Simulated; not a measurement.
Computed with DFT PBE, scalar-relativistic, plane waves, PAW, and for the lanthanide a 4f-in-core norm-conserving potential. Cutoff 690 eV, Γ-centred meshes of about 0.25 Å⁻¹ or finer for metals and 0.3 Å⁻¹ for insulators (2π included), Gaussian smearing. No spin polarisation.

Temperature and zero-point effects are left out.

Two forms of Sm3Ta were relaxed alike.

A. Space group P6_3/mcm (No. 193), hexagonal, a = 6.732 Å, c = 5.986 Å. Sm is surrounded by 2 Ta at 3.06 Å, 2 Sm at 3.30 Å, 4 Sm at 3.57 Å and 4 Sm at 4.01 Å; Ta is surrounded by 2 Ta at 2.99 Å and 6 Sm at 3.06 Å.

B. Space group Fm-3m (No. 225), cubic, a = 7.598 Å. Sm on a site of symmetry -43m is surrounded by 4 Sm at 3.29 Å, 4 Ta at 3.29 Å and 6 Sm at 3.80 Å; Sm on a site of symmetry m-3m is surrounded by 8 Sm at 3.29 Å and 6 Ta at 3.80 Å; around Ta lie 8 Sm at 3.29 Å and 6 Sm at 3.80 Å.

Task: Which form is favoured at zero pressure, and by what margin per atom?

Result: A is lower, by 103 meV/atom. A has space group P6_3/mcm (No. 193), 29.4 Å³/atom and no gap on its mesh; B has the BiF3 (D0_3) type, space group Fm-3m (No. 225), 27.4 Å³/atom and no gap. Counting all near atoms (those within 1.25 times the shortest distance at each site; a plus sign parts nearer from farther groups), A has Sm 8, Ta 8 and B has Sm 8+6, Ta 8+6. The lower one is the more open, so pressure narrows the difference. Even the lower one lies +0.37 eV/atom against the reference forms of the elements (uncorrected), so neither is stable at this level. Both come from trial cells of a structure search, whose lowest cell (P4/mmm, 29.6 Å³/atom) lies 154 meV/atom below the lower of the two.

Spin–orbit coupling, which can matter for Ta, is left out. Cells relaxed within their symmetry can be saddle points. Some structure types and database cells were kept out of the candidates from the start, so a known form may be missing.

The lanthanide is trivalent by construction, without f bands, f moments or other valences.

Timing: 3 of the runs behind this (PBE cell relaxation; inputs of 4 to 16 atoms) took 43 s to 2.9 min of wall time each, on 1 to 4 threads of Intel Xeon 6975P-C (Granite Rapids). Launch command of the longest: `dft run input.yaml --threads 1 --pin off --max-ram 2816MiB --backend cpu --events-out ev --progress --plain --runs-dir out`. The hosts were shared, so the times are rough. The program was a development build.
